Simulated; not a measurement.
Computed with DFT PBE, scalar-relativistic, plane waves, PAW. Settings: cutoff 420 eV, Γ-centred meshes spaced at most about 0.3 Å⁻¹, and about 0.25 Å⁻¹ or finer for metals (2π included), Gaussian smearing. No spin polarisation.

Temperature and zero-point effects are left out.

Two forms of Si4C were relaxed alike.

1.

Space group R3m:H (No. 160). a = 3.539 Å, b = 3.539 Å, c = 44.580 Å, α = 90.00°, β = 90.00°, γ = 120.00°
```
atom  site  symmetry       x       y       z
  Si    3a        3m  0.6667  0.3333  0.1226
  Si    3a        3m  0.6667  0.3333  0.1754
  Si    3a        3m  0.0000  0.0000  0.0121
  Si    3a        3m  0.3333  0.6667  0.0675
  Si    3a        3m  0.3333  0.6667  0.2710
  Si    3a        3m  0.3333  0.6667  0.3234
  Si    3a        3m  0.0000  0.0000  0.1969
  Si    3a        3m  0.0000  0.0000  0.2494
   C    3a        3m  0.0000  0.0000  0.0550
   C    3a        3m  0.3333  0.6667  0.1100
```

2.

Space group P-6m2 (No. 187). a = 3.195 Å, b = 3.195 Å, c = 16.113 Å, α = 90.00°, β = 90.00°, γ = 120.00°
```csv
atom,site,symmetry,x,y,z
Si,1c,-6m2,0.3333,0.6667,0.0000
Si,2h,3m.,0.3333,0.6667,0.1463
Si,2h,3m.,0.3333,0.6667,0.3950
Si,2i,3m.,0.6667,0.3333,0.3019
Si,1f,-6m2,0.6667,0.3333,0.5000
C,2i,3m.,0.6667,0.3333,0.1832
```

Question: Which would you expect to be lower, and how large is the difference?

Answer: Cell 1 is lower, by 77 meV/atom. Cell 1 has Si and C ordered on diamond sites, space group R3m (No. 160), 16.1 Å³/atom and no gap on its mesh; cell 2 has space group P-6m2 (No. 187), 14.2 Å³/atom and no gap. Counting Si atoms around C (those within 1.25 times the shortest such distance or 1.15 times the sum of covalent radii; a plus sign parts nearer from farther groups), cell 1 has C 1+3 and cell 2 has C 4. Cell 1 and cell 2 both hold Si–Si nets. The lower one is the more open, so pressure narrows the difference. Even the lower one lies +0.29 eV/atom against the reference forms of the elements (uncorrected), so neither is stable at this level. Both come from invented guesses. The lowest form computed isn't among them: it has Si and C ordered on diamond sites, space group I4_1/a (No. 88), 15.9 Å³/atom and lies 186 meV/atom below the best shown.

Cells relaxed within their symmetry can be saddle points. Some structure types and database cells were kept out of the candidates from the start, so a known form may be missing.
